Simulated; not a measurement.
## Relaxing sodium (omega (AlB2-type))

The calculation used an electronic-structure code, DFT, PBEsol, plane waves (420 eV) with PAW, scalar-relativistic. The PAW files were generated under PBE, with cores re-solved for the functional.

k-point mesh 6×6×9, Fermi-Dirac smearing 0.1 eV, no spin polarisation. Cell and atoms relax.

Starting structure:

```yaml
crystal:
  lattice:
    - [5.9730126002, 0.0, 0.0]
    - [-2.9865063001, 5.1727806489, 0.0]
    - [0.0, 0.0, 3.6614567239]
  atoms:
    - { symbol: Na, position: [0.0, 0.0, 0.0] }
    - { symbol: Na, position: [0.3333333333, 0.6666666667, 0.5] }
    - { symbol: Na, position: [0.6666666667, 0.3333333333, 0.5] }
hamiltonian:
  xc: pbesol
  pseudopotentials:
    kind: paw
    paw:
      Na: "pseudopotentials/Na.paw"
basis:
  ecutwfc: 420
  fft_grid_basis: typed
kpoints:
  mp_grid: { grid: [6, 6, 9], shift: [0, 0, 0] }
magnetization:
  spin_polarized: false
scf:
  occupations: { method: fermi_dirac, width: 0.1 }
relax:
  max_steps: 60
  f_tol: 0.01
  cell: {}
```

Question: What cell does the relaxation end in?

Answer: P6/mmm with a = 5.986 Å, c = 3.540 Å (c/a = 0.591); 36.62 Å³ per atom against 37.71 at the start (-2.9 %).

Question: How much energy does the relaxation gain?

Answer: 2.1 meV per atom.

Path of the relaxation (the plane waves are chosen anew near the end, which can shift the energy a little):

```
step  E − E(final) (meV/atom)  V (Å³/atom)  P (GPa)  max force (eV/Å)
   0                     2.11       37.709    -0.20             0.000
   1                     1.39       37.494    -0.16             0.000
   2                     0.05       36.479     0.03             0.000
   3                    -0.01       36.620     0.00             0.000
   4                     0.00       36.620     0.00             0.000
```

The PBEsol relaxation behind this (3 atoms in its input) took 5.5 s (wall time) on 2 threads (processor not recorded). The program was a development build.
